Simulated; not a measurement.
The cell is an ordered 8-atom cell of AlBP2 on the zincblende lattice (Pmn2_1); cell and atoms were relaxed with r2SCAN. Space group Pmn2_1 (No. 31), orthorhombic; conventional cell a = 3.494 Å, b = 7.196 Å, c = 5.008 Å, 15.74 Å³ an atom. B has 4 P at 1.99–2.08 Å; P has 3 B at 2.00–2.08 Å and 1 Al at 2.37 Å; Al has 4 P at 2.30–2.37 Å; P has 1 B at 1.99 Å and 3 Al at 2.30–2.35 Å.

4 runs of a PAW code on this cell differ in the functional (and in the settings that go with it). Levels are in eV from each run's valence top; v1 is the last filled band, c1 the first empty one.

Run A, mean stress 0.0 GPa (compression positive):
```tsv
point	v4	v3	v2	v1	c1	c2
Γ	-1.10	-0.62	-0.55	0.00	0.80	1.31
X	-3.47	-3.47	-1.85	-1.85	1.04	1.04
S	-3.55	-3.55	-2.81	-2.81	2.27	2.27
```

Run B, mean stress -0.6 GPa (compression positive):
```tsv
point	v4	v3	v2	v1	c1	c2
Γ	-1.16	-0.63	-0.55	0.00	1.22	1.84
X	-3.60	-3.60	-1.90	-1.90	1.43	1.43
S	-3.67	-3.67	-2.91	-2.91	2.71	2.71
```

Run C, mean stress -0.7 GPa (compression positive):
```tsv
point	v4	v3	v2	v1	c1	c2
Γ	-1.18	-0.63	-0.53	0.00	1.91	2.56
X	-3.63	-3.63	-1.92	-1.92	2.12	2.12
S	-3.71	-3.71	-2.93	-2.93	3.41	3.41
```

Run D, mean stress +1.1 GPa (compression positive):
```tsv
point	v4	v3	v2	v1	c1	c2
Γ	-1.04	-0.62	-0.55	0.00	0.54	1.09
X	-3.31	-3.31	-1.76	-1.76	0.76	0.76
S	-3.40	-3.40	-2.71	-2.71	1.98	1.98
```

Q: Match the runs to PBE, r2SCAN, HSE06, PBE0.

A: A is r2SCAN, B is HSE06, C is PBE0, D is PBE. In order of the gap: PBE 0.54, r2SCAN 0.80, HSE06 1.22, PBE0 1.91 eV. The stress vanishes for r2SCAN, which relaxed the cell.

All values are calculated for a non-magnetic cell, which may be hypothetical.

The program warns that its thresholds are loose for a hybrid's stress.

The meshes of the hybrids are coarse, so their gaps aren't converged to the digits shown.

Wall time of the runs with 8 atoms in the input: PBE band structure, 6.6 s; r2SCAN single point, 9.7 s; r2SCAN relaxation, 23 s; PBE relaxation, 25 s; PBE0 single point, 44 s; HSE06 single point, 46 s. They ran on 4 threads of Intel Xeon Platinum 8488C (Sapphire Rapids). Launch command: `dft run input.yaml --threads 4 --pin off --max-ram 6451MiB --backend cpu --events-out ev --progress --plain --runs-dir out`. Each time covers all that its run computed. The hosts were shared, so the times are rough. The program was a development build.
